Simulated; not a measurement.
# One slab under several functionals: zincblende GaAs (110), 3 layers

All-electron LAPW, scalar-relativistic, no spin–orbit coupling; no spin polarisation. Each functional has its own bulk lattice constant and relaxed 1×1 slab, with 16 to 20 Å of vacuum and a dipole correction.

| functional | area (Å²) | γ (J/m²) | Δd12 (%) |
| --- | --- | --- | --- |
| LDA | 22.20 | ? | -3.5 |
| PBE | 23.33 | 0.60 | -3.5 |
| r²SCAN | 22.70 | ? | -3.4 |

Question: Give the missing entry: row "LDA", column "γ (J/m²)".

Answer: 0.84.

Question: Fill in "γ (J/m²)" for the row "r²SCAN".

Answer: 0.76.

Timing: 9 timed runs behind this (inputs of 4 to 6 atoms) needed 34 s to 5.5 min of wall time each (median 2.4 min), on 2 threads of various Intel Xeon processors. The hosts were shared with other jobs. The program was a development build.
